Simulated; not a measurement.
**Two states of VHF2**

```
V F H
1.0
     6.19250    0.00000    0.00000
    -1.54812    2.68143    0.00000
    -1.54813    0.89381    4.76039
V F H
2 4 2
Cartesian
  0.0000 0.0000 0.0000
  3.0962 0.0000 0.0000
  0.0000 1.7876 1.0249
  3.0962 1.7876 1.0249
  0.0000 1.7876 3.7355
  3.0962 1.7876 3.7355
  0.0000 1.7876 2.3802
  3.0962 1.7876 2.3802
```

Single point with r2SCAN. Cutoff 500 eV, PAW datasets, 7×7×7 Γ-centred k mesh, fermi-dirac filling (width 0.1 eV).

State A: V1 up, V2 up (collinear spin). State B: V1 up, V2 down (collinear spin).

Task: Compare the two self-consistent states.

Result: State B is lower by 14.8 meV an atom at zero smearing; in free energy at this smearing B lies -15.8 meV an atom from A.

| state | free energy (meV/atom) | largest moment in a small sphere (μB) | net moment (μB/cell) | gap on mesh (eV) | pressure (GPa) | largest force (eV/Å) |
| --- | --- | --- | --- | --- | --- | --- |
| A | 15.8 | 2.35 | 7.02 | metal | 23.0 | 0.04 |
| B | 0.0 | 2.27 | 0.00 | metal | 21.0 | 0.37 |

Origin: a known structure type with other elements, at an estimated volume, so it need not be a known compound. Caveats: semilocal functionals often miss the gap of such magnets; the k mesh is coarse if the cell is a metal; atoms or cell far from equilibrium.

Run times: of two timed runs behind this (inputs of 8 atoms), the shorter took 4.9 min of wall time and the longer 5.6 min, on one thread (processor not recorded). The program was a development build.
